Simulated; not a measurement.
This CdO structure is the end of a relaxation. It comes from a database structure that was distorted and then relaxed.

Theory: DFT PBE, scalar-relativistic, plane waves, PAW. Cutoff 420 eV, Γ-centred mesh, Gaussian smearing, no spin polarisation.

```cif
data_structure
_symmetry_space_group_name_H-M 'P 1'
_symmetry_Int_Tables_number 1
_cell_length_a 3.6687
_cell_length_b 3.6687
_cell_length_c 5.8011
_cell_angle_alpha 90.000
_cell_angle_beta 90.000
_cell_angle_gamma 120.000
_cell_volume 67.62
loop_
_atom_site_label
_atom_site_type_symbol
_atom_site_fract_x
_atom_site_fract_y
_atom_site_fract_z
_atom_site_occupancy
Cd1 Cd 0.66667 0.33333 0.49974 1
Cd2 Cd 0.33333 0.66667 0.99974 1
O1 O 0.66667 0.33333 0.88518 1
O2 O 0.33333 0.66667 0.38518 1
```

Energies over the elements count from the elements' standard structures at the same level (O₂ as a molecule), with no fitted energy shifts.

(1) What space group does it have?

(2) How far does it lie from the elements in energy?

(3) Is it a metal?

Results:

(1) P6_3mc (No. 186), the wurtzite type. Conventional cell: a = 3.669 Å, c = 5.801 Å. Cd has 4 O at 2.22–2.24 Å; around O lie 4 Cd at 2.22–2.24 Å.

(2) −1.01 eV/atom. Whether it is stable depends on the other phases of the system, which aren't compared here.

(3) There is no gap on the 12×12×8 mesh, but valence and conduction bands meet within 0.015 eV, so at this level it has a zero gap rather than a metal's Fermi surface.

The last run used a 12×12×8 mesh (in the run's order of axes) for its 4-atom cell and Gaussian smearing of 0.10 eV. The zero gap may come from the functional, which often closes small gaps. A later test with randomly moved atoms came back to the same energy, though modes that don't fit the test's cell weren't probed.

Wall time of the runs with 4 atoms in the input, where recorded: PBE single point (2 runs), 2.7 to 7.2 s each; PBE cell relaxation (2 runs), 18 to 29 s each. They ran on one thread of Intel Xeon 6975P-C (Granite Rapids). Launch command: `dft run input.yaml --threads 1 --pin off --max-ram 2560MiB --backend cpu --events-out ev --progress --plain --runs-dir out`. The times give a sense of scale, and aren't a controlled comparison. The hosts were shared, and the program was a development build.
